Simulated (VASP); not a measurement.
**Rb$_{2}$Te (strained antifluorite): one r²SCAN single-point calculation in two programs**

```xyz
3
Lattice="0.0000 4.3194 4.3194 4.3194 0.0000 4.3194 4.3194 4.3194 0.0000" Properties=species:S:1:pos:R:3 pbc="T T T"
Te    0.0000    0.0000    0.0000
Rb    2.1597    2.1597    2.1597
Rb    6.4790    6.4790    6.4790
```

Datasets and cutoffs are each program's own. VASP's cell holds 24 valence electrons and the unnamed code's 34. The unnamed code's stress includes a Pulay correction; VASP's doesn't.

Cutoffs: 520 eV in VASP, 500 eV in the unnamed code. k meshes: 6×6×6 and 6×6×6.

```json
{"": "gap between bands v and c", "VASP": "2.24 eV", "unnamed code": "2.24 eV"}
{"": "least direct gap", "VASP": "2.41 eV", "unnamed code": "2.41 eV"}
{"": "pressure", "VASP": "-0.3 GPa", "unnamed code": "-0.3 GPa"}
```

Band v is the last that the valence electrons fill when counted band by band, and c is the next. Levels in eV from the top of v, the unnamed code:

```json
{"point": "Γ", "v−1": "-0.17", "v": "-0.17", "c": "2.24", "c+1": "4.82"}
{"point": "X", "v−1": "0.00", "v": "0.00", "c": "3.19", "c+1": "4.48"}
{"point": "K", "v−1": "-0.19", "v": "-0.01", "c": "3.38", "c+1": "4.70"}
{"point": "L", "v−1": "-0.06", "v": "-0.06", "c": "4.23", "c+1": "4.29"}
{"point": "W", "v−1": "-0.35", "v": "-0.01", "c": "3.37", "c+1": "5.04"}
```

VASP:

| point | v−1 | v | c | c+1 |
| --- | --- | --- | --- | --- |
| Γ | -0.17 | -0.17 | 2.24 | 4.82 |
| X | 0.00 | 0.00 | 3.18 | 4.48 |
| K | -0.19 | -0.02 | 3.37 | 4.69 |
| L | -0.06 | -0.06 | 4.24 | 4.29 |
| W | -0.35 | -0.01 | 3.36 | 5.04 |

The r2SCAN single point behind this (3 atoms in its input) needed 3.4 min on one MPI rank of Intel Xeon Platinum 8488C. Launch command: `mpirun -np 1 vasp_std`. The host was shared with other jobs, which can slow a run.
